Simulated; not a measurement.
Geometry optimisation: input, command and trajectory.

```yaml
crystal:
  lattice:
    - [7.40958096, 0.0, 0.0]
    - [0.0, 7.40958096, 0.0]
    - [0.0, 0.0, 7.40958096]
  atoms:
    - { symbol: Mg, position: [0.9997503339, 0.9978682753, 0.9989473544] }
    - { symbol: Mg, position: [0.4976588682, 0.9968672895, 0.0007638959] }
    - { symbol: Mg, position: [0.9957518735, 0.0028478279, 0.501270603] }
    - { symbol: Mg, position: [0.5001038687, 0.4967244822, 0.5035096953] }
    - { symbol: Ca, position: [0.0016539546, 0.5026030216, 0.0007194649] }
    - { symbol: Ca, position: [0.248979883, 0.2518140546, 0.2516018293] }
    - { symbol: Ca, position: [0.7497744061, 0.2487968936, 0.247406817] }
    - { symbol: Ca, position: [0.7488236221, 0.7507993437, 0.7470054594] }
    - { symbol: Sc, position: [0.2500580773, 0.7446442963, 0.2544047969] }
    - { symbol: Sc, position: [0.2539153671, 0.2499842237, 0.7491768334] }
    - { symbol: Sc, position: [0.7469828007, 0.7468270543, 0.2579542664] }
    - { symbol: Sc, position: [0.2493101306, 0.7490754616, 0.7557067612] }
    - { symbol: Cu, position: [0.4991562011, 0.5010133544, 0.995854511] }
    - { symbol: Cu, position: [0.5020440148, 0.000223233, 0.4990173298] }
    - { symbol: Cu, position: [0.0010109339, 0.5000323061, 0.5043324165] }
    - { symbol: Cu, position: [0.7504330971, 0.2452005639, 0.7522001824] }
  symmetry: { detect: false }
basis:
  ecutwfc: 420
kpoints:
  mp_grid: { grid: [2, 2, 2], shift: [0.5, 0.5, 0.5] }
hamiltonian:
  xc: pbe
scf:
  occupations: { method: gaussian, width: 0.1 }
  lower_state_search: "off"
output:
  forces: true
  stress: true
  eigenvalues: true
relax:
  adjacent_minimum: "off"
  f_tol: 0.04
  max_steps: 50
  cell: { stress_tol: 0.3 }
```

```bash
dft run input.yaml --threads 4 --pin off --max-ram 9216MiB --backend cpu --events-out ev --progress --plain --runs-dir out
```

These are results of an electronic-structure code, DFT PBE, scalar-relativistic, plane waves, PAW, not measurements.

Of 19 frames 10 are shown, positions in Å and forces in eV/Å; the SCF threshold varies from step to step. Steps run on the plane waves of an earlier cell, with a Pulay correction in the pressure. The basis is chosen afresh for the last frame, the zero of the energies, and at times for earlier ones too; energy and pressure can step there, also at an unchanged geometry. Where two frames share a geometry here, they differ by under 2 meV/atom and 0.3 GPa. The mark taken_back stands on steps that the optimiser undid.

```xyz
16
Lattice="7.4096 0.0000 0.0000 0.0000 7.4096 0.0000 0.0000 0.0000 7.4096" Properties=species:S:1:pos:R:3:forces:R:3 pbc="T T T" step=1 free_energy_over_end_meV_per_atom=180.23 pressure_GPa=-3.25
Mg    7.4077    7.3938    7.4018    0.0604   -0.1093   -0.2431
Mg    3.6874    7.3864    0.0057    0.0692   -0.0075   -0.2847
Mg    7.3781    0.0211    3.7142    0.0188   -0.0092    0.3689
Mg    3.7056    3.6805    3.7308    0.0308   -0.1100    0.3794
Ca    0.0123    3.7241    0.0053   -0.5398   -0.4346   -0.7134
Ca    1.8448    1.8658    1.8643    0.5477   -0.0738    0.4821
Ca    5.5555    1.8435    1.8332   -0.5315    0.0042    0.4996
Ca    5.5485    5.5631    5.5350   -0.4353    0.0153   -0.3704
Sc    1.8528    5.5175    1.8850    0.5241    0.2755    0.5433
Sc    1.8814    1.8523    5.5511    0.4270   -0.0623   -0.3721
Sc    5.5348    5.5337    1.9113   -0.3019    0.2394    0.2804
Sc    1.8473    5.5503    5.5995    0.5015    0.1120   -0.5252
Cu    3.6985    3.7123    7.3789   -0.4017    0.2370    0.0386
Cu    3.7199    0.0017    3.6975   -0.2046   -0.2315    0.0339
Cu    0.0075    3.7050    3.7369    0.3208    0.2188   -0.0680
Cu    5.5604    1.8168    5.5735   -0.0856   -0.0640   -0.0494
16
Lattice="7.1274 0.0337 -0.0541 0.0337 7.1642 0.0168 -0.0541 0.0168 7.0892" Properties=species:S:1:pos:R:3:forces:R:3 pbc="T T T" step=3 free_energy_over_end_meV_per_atom=86.12 pressure_GPa=0.94
Mg    7.1146    7.1846    6.9575   -0.0311    0.0394   -0.0457
Mg    3.6378    7.1917   -0.1013    0.1158   -0.0578    0.1635
Mg    7.0668    0.1040    3.6558    0.1709    0.0184    0.1273
Mg    3.6260    3.5232    3.7029    0.1241    0.1306    0.0036
Ca   -0.1273    3.4478   -0.2128   -0.0587   -0.0747   -0.2446
Ca    1.8531    1.8216    1.8672   -0.0195    0.0278   -0.0754
Ca    5.2270    1.7946    1.9411    0.0285   -0.0114    0.0864
Ca    5.2019    5.4660    5.1607    0.0424    0.1231    0.0559
Sc    1.9346    5.3737    1.9175   -0.0337   -0.0198   -0.1090
Sc    2.0440    1.7681    5.2001    0.0715    0.0255    0.1541
Sc    5.2426    5.4341    1.8700    0.0925   -0.0381   -0.0527
Sc    1.8792    5.4014    5.1950   -0.0861   -0.0903    0.1535
Cu    3.3472    3.7494    7.0521   -0.0850    0.0933   -0.0254
Cu    3.4154   -0.0977    3.5354   -0.0631   -0.0201    0.0025
Cu    0.1624    3.7238    3.5867    0.1005    0.1320   -0.0076
Cu    5.1964    1.7264    5.2277   -0.3687   -0.2777   -0.1865
16
Lattice="7.1409 0.0477 -0.0902 0.0477 7.2292 -0.0310 -0.0902 -0.0310 7.1014" Properties=species:S:1:pos:R:3:forces:R:3 pbc="T T T" step=5 free_energy_over_end_meV_per_atom=54.38 pressure_GPa=0.88
Mg    7.1200    7.2421    6.8817    0.0441   -0.0092    0.1056
Mg    3.6754    7.2153   -0.0283   -0.0515   -0.1131    0.2145
Mg    7.2148    0.1201    3.6917    0.2345   -0.0330   -0.0461
Mg    3.6929    3.6063    3.7223    0.0014    0.1740   -0.0707
Ca   -0.3107    3.3337   -0.4832   -0.1157   -0.0665   -0.1787
Ca    1.8444    1.9281    1.8311   -0.0499    0.0590   -0.0342
Ca    5.2638    1.7887    2.0361    0.1160    0.0085    0.0226
Ca    5.1892    5.6801    5.0856    0.0628    0.2110    0.0331
Sc    1.9253    5.3729    1.8321   -0.1300   -0.0559   -0.0852
Sc    2.2162    1.7570    5.2517   -0.0825    0.0297    0.1204
Sc    5.3310    5.4458    1.8160    0.1238   -0.0713   -0.0072
Sc    1.8623    5.3682    5.2305   -0.0461   -0.0342    0.1129
Cu    3.3114    3.8352    7.0253    0.0822    0.0229    0.0204
Cu    3.2776   -0.1780    3.4616   -0.0270    0.0103   -0.0462
Cu    0.2143    3.8773    3.5451   -0.0542    0.0992   -0.0726
Cu    4.9236    1.4674    5.0843   -0.1081   -0.2315   -0.0883
16
Lattice="7.2306 0.0522 -0.1446 0.0522 7.5417 -0.1203 -0.1446 -0.1203 6.9304" Properties=species:S:1:pos:R:3:forces:R:3 pbc="T T T" step=7 free_energy_over_end_meV_per_atom=27.82 pressure_GPa=0.00
Mg    7.2715    7.5134    6.6528    0.0622   -0.0204    0.0769
Mg    3.6277    7.4876    0.0222   -0.1205   -0.0235    0.0879
Mg    7.4560   -0.0039    3.4921    0.1480   -0.0440   -0.1185
Mg    3.7998    3.7888    3.6341    0.0740    0.0074    0.0227
Ca   -0.5234    3.3550   -0.7830   -0.0393   -0.0578   -0.1140
Ca    1.8433    2.1470    1.7665   -0.0201    0.0709    0.0141
Ca    5.4145    1.8639    1.9961   -0.0194    0.0012    0.0145
Ca    5.2483    6.0543    4.8810    0.0434   -0.0066    0.0173
Sc    1.9080    5.4915    1.6553   -0.0372   -0.0182   -0.0189
Sc    2.2643    1.7945    5.1674   -0.0500    0.0475    0.0234
Sc    5.4212    5.5867    1.6102    0.0539   -0.0452    0.0198
Sc    1.8298    5.4427    5.0954   -0.0051   -0.0736   -0.0161
Cu    3.4077    3.9499    6.7984    0.0302    0.0138    0.0094
Cu    3.1885   -0.2601    3.3117   -0.0281    0.0257   -0.0070
Cu    0.1055    4.2030    3.2977   -0.0908    0.0813   -0.0048
Cu    4.8059    1.2609    4.8659   -0.0010    0.0415   -0.0069
16
Lattice="7.3221 -0.0702 -0.1778 -0.0702 7.7560 -0.1266 -0.1778 -0.1266 6.7161" Properties=species:S:1:pos:R:3:forces:R:3 pbc="T T T" step=9 free_energy_over_end_meV_per_atom=16.54 pressure_GPa=-0.01
Mg    7.4232    7.5727    6.4691   -0.0487   -0.0245   -0.0310
Mg    3.3502    7.6573    0.0338    0.0229   -0.0062   -0.0299
Mg    7.7528   -0.2603    3.2128   -0.0149   -0.0156    0.0061
Mg    3.9952    3.8139    3.5455    0.0375   -0.0544   -0.0174
Ca   -0.6512    3.4280   -0.8013   -0.0060    0.0053    0.0075
Ca    1.8142    2.3365    1.7532    0.0210   -0.0371    0.0270
Ca    5.4686    1.6757    1.9456    0.0190    0.0423   -0.0182
Ca    5.2193    6.2714    4.7175    0.0594    0.0942   -0.0096
Sc    1.8751    5.5038    1.5540    0.0350    0.0011    0.0045
Sc    2.1636    1.9391    5.0564   -0.0426   -0.0098   -0.0592
Sc    5.3465    5.6675    1.4455    0.0326   -0.0301    0.0251
Sc    1.7673    5.3899    4.8676   -0.0158   -0.0431    0.0121
Cu    3.4097    4.0026    6.5427   -0.0157    0.0184    0.0160
Cu    3.1909   -0.2817    3.1523   -0.0222    0.0197    0.0270
Cu   -0.1815    4.3965    3.1214   -0.0081    0.0372    0.0029
Cu    4.6126    1.2453    4.8139   -0.0534    0.0026    0.0375
16
Lattice="7.3949 -0.1341 -0.1621 -0.1341 7.7587 -0.1032 -0.1621 -0.1032 6.6640" Properties=species:S:1:pos:R:3:forces:R:3 pbc="T T T" step=11 free_energy_over_end_meV_per_atom=14.64 pressure_GPa=-0.05
Mg    7.4741    7.4669    6.4576    0.0104   -0.0149    0.0127
Mg    3.3130    7.6389    0.0341   -0.0069    0.0528    0.0279
Mg    7.8817   -0.3817    3.1704   -0.0068   -0.0676   -0.0204
Mg    4.0724    3.7696    3.5392   -0.0366   -0.0422    0.0165
Ca   -0.7000    3.4711   -0.7444   -0.0189    0.0169   -0.0340
Ca    1.8428    2.3083    1.7533    0.0363    0.0163   -0.0424
Ca    5.5461    1.5934    1.9677   -0.0076    0.0008    0.0439
Ca    5.2206    6.3360    4.6621    0.0084    0.0324    0.0024
Sc    1.9307    5.4732    1.5655    0.0018   -0.0286    0.0246
Sc    2.0763    1.9580    5.0076   -0.0015   -0.0294   -0.0029
Sc    5.3541    5.6330    1.4376    0.0203   -0.0331   -0.0308
Sc    1.7891    5.3412    4.8417   -0.0233    0.0397    0.0090
Cu    3.4291    3.9706    6.5130    0.0353   -0.0501   -0.0192
Cu    3.2183   -0.2507    3.1422   -0.0194    0.0310    0.0197
Cu   -0.2180    4.4229    3.1035    0.0033    0.0322   -0.0206
Cu    4.5240    1.3059    4.8730    0.0050    0.0437    0.0137
16
Lattice="7.5916 -0.2387 -0.2580 -0.2387 7.5992 -0.0612 -0.2580 -0.0612 6.6376" Properties=species:S:1:pos:R:3:forces:R:3 pbc="T T T" step=13 free_energy_over_end_meV_per_atom=5.93 pressure_GPa=0.19
Mg    7.4929    7.0442    6.3901    0.0533   -0.0475   -0.0349
Mg    3.3469    7.5368    0.1278   -0.0003   -0.0145   -0.0033
Mg    8.0232   -0.7120    2.9057   -0.0158    0.0308    0.0293
Mg    3.9904    3.6336    3.5367   -0.0061   -0.0025   -0.0220
Ca   -0.7148    3.5191   -0.7576    0.0172    0.0015   -0.0531
Ca    1.8487    2.2025    1.6240   -0.0792    0.0435   -0.0175
Ca    5.7264    1.5354    2.0354    0.0010    0.0258   -0.0327
Ca    5.0864    6.3698    4.4998    0.0654    0.0681    0.0235
Sc    2.1296    5.3115    1.6023   -0.0356    0.0980    0.0695
Sc    1.8191    1.8027    4.8559    0.0522    0.0207    0.0255
Sc    5.4152    5.3001    1.3054   -0.0802   -0.0211   -0.0071
Sc    1.8059    5.2739    4.8966    0.0075   -0.0313    0.0098
Cu    3.4384    3.6189    6.3913   -0.0358    0.0546    0.0148
Cu    3.1191   -0.0445    3.1989    0.0159   -0.0301   -0.0154
Cu   -0.1509    4.3886    3.0473    0.0632   -0.1399   -0.0393
Cu    4.3464    1.5021    5.0220   -0.0223   -0.0561    0.0530
16
Lattice="7.7148 -0.2641 -0.4662 -0.2641 7.5606 -0.0546 -0.4662 -0.0546 6.6411" Properties=species:S:1:pos:R:3:forces:R:3 pbc="T T T" step=15 free_energy_over_end_meV_per_atom=0.59 pressure_GPa=0.09
Mg    7.4478    6.8666    6.1283    0.0235   -0.0042   -0.0040
Mg    3.3519    7.4724    0.0548   -0.0113   -0.0187    0.0196
Mg    8.0181   -0.7875    2.6891    0.0151   -0.0282    0.0047
Mg    3.8996    3.5593    3.4370   -0.0188    0.0007   -0.0030
Ca   -0.6699    3.6041   -0.8238   -0.0012    0.0120   -0.0366
Ca    1.7418    2.1705    1.5092    0.0222   -0.0087    0.0229
Ca    5.7556    1.5664    1.7843   -0.0201   -0.0237   -0.0024
Ca    4.9586    6.4619    4.3124   -0.0039    0.0177    0.0109
Sc    2.1377    5.3119    1.6004   -0.0143    0.0160   -0.0028
Sc    1.6497    1.8256    4.7680    0.0333    0.0372    0.0033
Sc    5.4458    5.1730    1.1523   -0.0054    0.0225   -0.0055
Sc    1.7412    5.2188    4.8638    0.0086   -0.0148    0.0088
Cu    3.2407    3.5515    6.3968   -0.0596    0.0308    0.0176
Cu    2.9808    0.0392    3.1727   -0.0004    0.0299   -0.0125
Cu   -0.0688    4.2310    2.9644    0.0238   -0.0069   -0.0046
Cu    4.2047    1.5601    5.0874    0.0086   -0.0617   -0.0168
16
Lattice="7.7657 -0.2785 -0.5538 -0.2785 7.5663 -0.0473 -0.5538 -0.0473 6.6343" Properties=species:S:1:pos:R:3:forces:R:3 pbc="T T T" step=17 free_energy_over_end_meV_per_atom=0.55 pressure_GPa=0.05 taken_back
Mg    7.4272    6.8064    5.9999   -0.0142    0.0117   -0.0159
Mg    3.3480    7.4748    0.0355   -0.0319   -0.0103    0.0130
Mg    8.0300   -0.8317    2.6057    0.0019   -0.0048    0.0031
Mg    3.8571    3.5327    3.3838    0.0272   -0.0299   -0.0553
Ca   -0.6509    3.6714   -0.8535   -0.0114   -0.0081   -0.0164
Ca    1.7033    2.1375    1.4628   -0.0308    0.0214    0.0594
Ca    5.7760    1.5687    1.6879    0.0036    0.0206    0.0131
Ca    4.8630    6.5141    4.2338    0.1768   -0.0275    0.0027
Sc    2.1325    5.3035    1.5908    0.0177    0.0766   -0.0515
Sc    1.5725    1.8601    4.7316    0.0960    0.0220   -0.0131
Sc    5.4543    5.1610    1.0753   -0.0159    0.0026    0.0330
Sc    1.7415    5.2084    4.8432   -0.0597   -0.0125    0.0639
Cu    3.1230    3.5225    6.4360    0.0032   -0.0382   -0.0249
Cu    2.9276    0.0853    3.1526   -0.0665    0.0253   -0.0276
Cu   -0.0394    4.2267    2.9434   -0.0283   -0.0775   -0.0072
Cu    4.1588    1.5710    5.0719   -0.0678    0.0286    0.0238
16
Lattice="7.7555 -0.2789 -0.5327 -0.2789 7.5733 -0.0550 -0.5327 -0.0550 6.6312" Properties=species:S:1:pos:R:3:forces:R:3 pbc="T T T" step=19 free_energy_over_end_meV_per_atom=0.00 pressure_GPa=0.04
Mg    7.4375    6.8306    6.0197    0.0079   -0.0030    0.0058
Mg    3.3384    7.4792    0.0340    0.0021    0.0117   -0.0054
Mg    8.0335   -0.8295    2.6261    0.0171   -0.0014    0.0004
Mg    3.8705    3.5398    3.3834    0.0098    0.0040   -0.0085
Ca   -0.6620    3.6477   -0.8522   -0.0039    0.0015   -0.0032
Ca    1.7071    2.1565    1.4823   -0.0129   -0.0046    0.0066
Ca    5.7687    1.5625    1.7088   -0.0036   -0.0058   -0.0018
Ca    4.9102    6.5028    4.2468   -0.0175   -0.0061   -0.0065
Sc    2.1286    5.3189    1.5819   -0.0028   -0.0017    0.0154
Sc    1.6069    1.8586    4.7381   -0.0075   -0.0085   -0.0057
Sc    5.4467    5.1657    1.0932    0.0024    0.0011   -0.0065
Sc    1.7298    5.2022    4.8478    0.0004    0.0089   -0.0098
Cu    3.1448    3.5236    6.4138    0.0085   -0.0091    0.0141
Cu    2.9403    0.0741    3.1489    0.0075   -0.0016    0.0032
Cu   -0.0587    4.2139    2.9425    0.0028    0.0016   -0.0019
Cu    4.1670    1.5577    5.0687   -0.0103    0.0129    0.0039
```

The run took 93 s on 4 threads of Intel(R) Xeon(R) 6975P-C (Granite Rapids), on a shared host, peak memory 1.3 GiB.

The k mesh is coarse.